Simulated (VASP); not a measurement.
# Be4H (P6/mmm) in VASP: reference runs

Aim: a first look at Be4H with PBE, on the cell as given.

Program: VASP 6.6.1. These are calculated values, not measurements. Logs are shortened: lines on timing, memory, paths and dates and some standing lists are left out, and cuts for length are marked.

## Step 1: The structure

Symmetry: P6/mmm, No. 191, hexagonal system. Conventional cell: a = 3.002 Å, b = 3.002 Å, c = 4.554 Å, α = 90.00°, β = 90.00°, γ = 120.00°. Be (site symmetry mmm) is surrounded by 4 Be at 1.50 Å and 2 H at 1.50 Å. Be (site symmetry 6/mmm) has 2 H at 2.28 Å as nearest neighbours. Around H (site symmetry 6/mmm) lie 6 Be at 1.50 Å.

The cell was built by a generator and needn't be a form met in nature.

## Step 2: Single point, PBE

INCAR reads:

```
PREC = Accurate
ENCUT = 520
EDIFF = 1E-7
ISMEAR = -1
SIGMA = 0.05
LREAL = False
LASPH = True
NELM = 80
ALGO = Normal
ISIF = 2
LWAVE = False
LCHARG = True
GGA = PE
LELF = True
LVHAR = True
NBANDS = 12
```

KPOINTS reads:

```
Automatic mesh
0
Gamma
  10 10 6
```

POSCAR reads:

```
Be4H
1.0
    3.0020168100      0.0000000000      0.0000000000
   -1.5010084000      2.5998228200      0.0000000000
    0.0000000000      0.0000000000      4.5542779400
Be H
4 1
Direct
    0.5000000000      0.0000000000      0.0000000000
    0.0000000000      0.5000000000      0.0000000000
    0.5000000000      0.5000000000      0.0000000000
    0.0000000000      0.0000000000      0.5000000000
    0.0000000000      0.0000000000      0.0000000000
```

Potentials or basis: VASP PAW PBE potentials, release 64 (Be, H).

The run is started by

```bash
$ cat potpaw_PBE.64/Be/POTCAR potpaw_PBE.64/H/POTCAR > POTCAR
$ mpirun -np 1 vasp_std > vasp.out
```

OUTCAR:

```text
PREC = Accurate
   ENCUT = 520
   EDIFF = 1E-7
   ISMEAR = -1
   LREAL = False
   LASPH = True
   NELM = 80
   ISIF = 2
   GGA = PE

 ion  position               nearest neighbor table
   1  0.500  0.000  0.000-   3 1.50   3 1.50   5 1.50   5 1.50   2 1.50   2 1.50
   2  0.000  0.500  0.000-   5 1.50   5 1.50   3 1.50   3 1.50   1 1.50   1 1.50
   3  0.500  0.500  0.000-   1 1.50   1 1.50   2 1.50   2 1.50   5 1.50   5 1.50
   4  0.000  0.000  0.500-
   5  0.000  0.000  0.000-   2 1.50   2 1.50   1 1.50   1 1.50   3 1.50   3 1.50

  LATTYP: Found a hexagonal cell.
 ALAT       =     3.0020168100
 C/A-ratio  =     1.5170727642

  Lattice vectors:

 A1 = (   3.0020168100,   0.0000000000,   0.0000000000)
 A2 = (  -1.5010084000,   2.5998228200,   0.0000000000)
 A3 = (   0.0000000000,   0.0000000000,   4.5542779400)

Analysis of symmetry for initial positions (statically):
=====================================================================
 Subroutine PRICEL returns:
 Original cell was already a primitive cell.

 Routine SETGRP: Setting up the symmetry group for a
 hexagonal supercell.

 Subroutine GETGRP returns: Found 24 space group operations
 (whereof 24 operations were pure point group operations)
 out of a pool of 24 trial point group operations.

The static configuration has the point symmetry D_6h.

Analysis of symmetry for dynamics (positions and initial velocities):
=====================================================================
 Subroutine PRICEL returns:
 Original cell was already a primitive cell.

 Routine SETGRP: Setting up the symmetry group for a
 hexagonal supercell.

 Subroutine GETGRP returns: Found 24 space group operations
 (whereof 24 operations were pure point group operations)
 out of a pool of 24 trial point group operations.

The dynamic configuration has the point symmetry D_6h.

 Subroutine INISYM returns: Found 24 space group operations
 (whereof 24 operations are pure point group operations),
 and found     1 'primitive' translations

----------------------------------------------------------------------------------------

                                     Primitive cell

  volume of cell :      35.5448

  direct lattice vectors                    reciprocal lattice vectors
     3.002016810  0.000000000  0.000000000     0.333109394  0.192320798  0.000000000
[... 99 lines left out ...]
   ISYM   =      2    0-nonsym 1-usesym 2-fastsym
   POTIM  = 0.5000    time-step for ionic-motion
   TEBEG  =    0.0;   TEEND  =   0.0 temperature during run
   PSTRESS=    0.0 pullay stress
   NELECT =       9.0000    total number of electrons
   NUPDOWN=      -1.0000    fix difference up-down
   EMIN   =  10.00;   EMAX   =-10.00  energy-range for DOS
   EFERMI =   0.00;   METHOD = LEGACY
   ISMEAR =    -1;   SIGMA  =   0.05  broadening in eV -4-tet -1-fermi 0-gaus
   EFERMI_NEDOS =   21; number of points for ismear=-14 and -15
   IALGO  =     38    algorithm
   IMIX   =      4    mixing-type and parameters
     AMIX     =   0.40;   BMIX     =  1.00
     AMIX_MAG =   1.60;   BMIX_MAG =  1.00
  volume/ion in A,a.u.               =       7.11        47.97
  Fermi-wavevector in a.u.,A,eV,Ry     =   1.035691  1.957172 14.594369  1.072656
  Thomas-Fermi vector in A             =   2.170046
   LORBIT       =      0    0 simple, 1 ext, 2 COOP (PROOUT), +10 PAW based schemes
   GGA     = PE    functional components
   LHFCALC =     F    Hartree Fock is set to
   AEXX    =    0.0000 exact exchange contribution
   IVDW    =     0    specifies the selected vdW correction
   LEPSILON=     F    determine dielectric tensor
   LRPA    =     F    only Hartree local field effects (RPA)
 non-spin polarized calculation
  energy-cutoff  :      520.00
  volume of cell :       35.54
 maximum number of plane-waves:      1000
 NGX is ok and might be reduce to    24
   NGX = 11   NGY = 11   NGZ = 17

 number of electron       9.0000000 magnetization

 Free energy of the ion-electron system (eV)
  ---------------------------------------------------
  ext. energy  EPLUGINS =         0.00000000
  ---------------------------------------------------
  free energy    TOTEN  =        -4.31018143 eV

  energy without entropy =       -4.30360314  energy(sigma->0) =       -4.30689228

 E-fermi :   5.8435     XC(G=0): -10.0912

 val. band max:        5.7952543356   @ k =   0.3000   0.3000   0.3333
 cond. band min:       5.8454206218   @ k =   0.3000   0.2000   0.3333
 fundamental gap:      0.0501662862
 Fermi energy:         5.8435075904

 k-point     1 :       0.0000    0.0000    0.0000
  band No.  band energies     occupation
      1      -6.7291      2.00000
      2      -0.3914      2.00000
      3       1.8662      2.00000
      4       2.8476      2.00000
      5       6.7550      0.00000
      6       6.7550      0.00000
      7      11.1479      0.00000
      8      14.1278      0.00000
      9      14.5871      0.00000
     10      14.5871      0.00000
     11      19.1169      0.00000
     12      19.1169      0.00000
[... 331 lines left out ...]
 k-point    24 :       0.4000    0.1000    0.1667
  band No.  band energies     occupation
      1      -5.6578      2.00000
      2       0.1665      2.00000
      3       2.7263      2.00000
      4       3.4467      2.00000
      5       5.3066      1.99996
      6       7.2818      0.00000
      7       8.1490      0.00000
      8       8.7672      0.00000
      9      11.0136      0.00000
     10      13.5599      0.00000
     11      17.7636      0.00000
     12      18.3753      0.00000

 [... further k-points ...]
[... 5 lines left out ...]
  --------------------------------------------------------------------------------------
  -------------------------------------------------------------------------------------
  Total       34.9595441     34.9595441     -3.6943096      0.0000001      0.0000000      0.0000000
  in kB     1575.7958082   1575.7958081   -166.5204085      0.0000030      0.0000000      0.0000000
  external PRESSURE =     995.0237359 kB  Pullay stress =       0.0000000 kB

 VOLUME and BASIS-vectors are now :
 -----------------------------------------------------------------------------
  energy-cutoff  :      520.00
  volume of cell :       35.54
      direct lattice vectors                 reciprocal lattice vectors
     3.002016810  0.000000000  0.000000000     0.333109394  0.192320798  0.000000000
    -1.501008400  2.599822820  0.000000000     0.000000000  0.384641596  0.000000000
     0.000000000  0.000000000  4.554277940     0.000000000  0.000000000  0.219573775

 POSITION                                       TOTAL-FORCE (eV/Angst)
 -----------------------------------------------------------------------------------
      1.50101      0.00000      0.00000         0.000000      0.000000      0.000000
     -0.75050      1.29991      0.00000        -0.000000      0.000000      0.000000
      0.75050      1.29991      0.00000         0.000000      0.000000      0.000000
      0.00000      0.00000      2.27714        -0.000000      0.000000      0.000000
      0.00000      0.00000      0.00000        -0.000000      0.000000      0.000000
 -----------------------------------------------------------------------------------
    total drift:                               -0.000000     -0.000000     -0.000000

  FREE ENERGIE OF THE ION-ELECTRON SYSTEM (eV)
  ---------------------------------------------------
  free  energy   TOTEN  =        -4.3101814256 eV

  energy  without entropy=       -4.3036031432  energy(sigma->0) =       -4.30689228
```

OSZICAR:

```text
N       E                     dE             d eps       ncg     rms          rms(c)
DAV:   1     0.140503776031E+02    0.14050E+02   -0.33362E+03  1352   0.571E+02
DAV:   2    -0.129895089372E+02   -0.27040E+02   -0.25237E+02  1692   0.126E+02
DAV:   3    -0.140267355330E+02   -0.10372E+01   -0.10073E+01  1784   0.193E+01
DAV:   4    -0.140313026124E+02   -0.45671E-02   -0.45632E-02  1684   0.141E+00
DAV:   5    -0.140313237200E+02   -0.21108E-04   -0.21106E-04  1848   0.844E-02    0.109E+01
DAV:   6    -0.450172156459E+01    0.95296E+01   -0.30660E+01  1592   0.187E+01    0.354E+00
DAV:   7    -0.433354502013E+01    0.16818E+00   -0.14589E+00  1672   0.615E+00    0.159E+00
DAV:   8    -0.431113713354E+01    0.22408E-01   -0.48598E-02  1576   0.136E+00    0.422E-01
DAV:   9    -0.431029618484E+01    0.84095E-03   -0.22591E-03  1724   0.332E-01    0.556E-02
DAV:  10    -0.431018115947E+01    0.11503E-03   -0.34602E-04  1620   0.989E-02    0.782E-03
DAV:  11    -0.431018105014E+01    0.10933E-06   -0.21952E-05  1684   0.285E-02    0.493E-03
DAV:  12    -0.431018150106E+01   -0.45091E-06   -0.39183E-06  1632   0.107E-02    0.182E-03
DAV:  13    -0.431018142556E+01    0.75494E-07   -0.40459E-07  1588   0.371E-03
   1 F= -.43101814E+01 E0= -.43068923E+01  d E =-.657828E-02
```

stdout:

```text
POSCAR found type information on POSCAR BeH
 POSCAR found :  2 types and       5 ions
 scaLAPACK will be used
 LDA part: xc-table for (Slater+PW92), standard interpolation
 POSCAR, INCAR and KPOINTS ok, starting setup
 FFT: planning ... GRIDC
 FFT: planning ... GRID_SOFT
 FFT: planning ... GRID
 WAVECAR not read
 entering main loop
```

Wall time 16 s (1 thread of AMD EPYC 9R45 (Zen 5), shared host); peak memory 0.13 GiB.

What came out:

- Free energy: -4.3102 eV
- Pressure: 99.5 GPa
- Band gap on the k mesh: none (metal or under the smearing width)

Stress tensor (GPa, compression positive):
```
157.58   0.00   0.00
  0.00 157.58   0.00
  0.00   0.00 -16.65
```

Caveat: the pressure on the cell as given is tens of GPa.
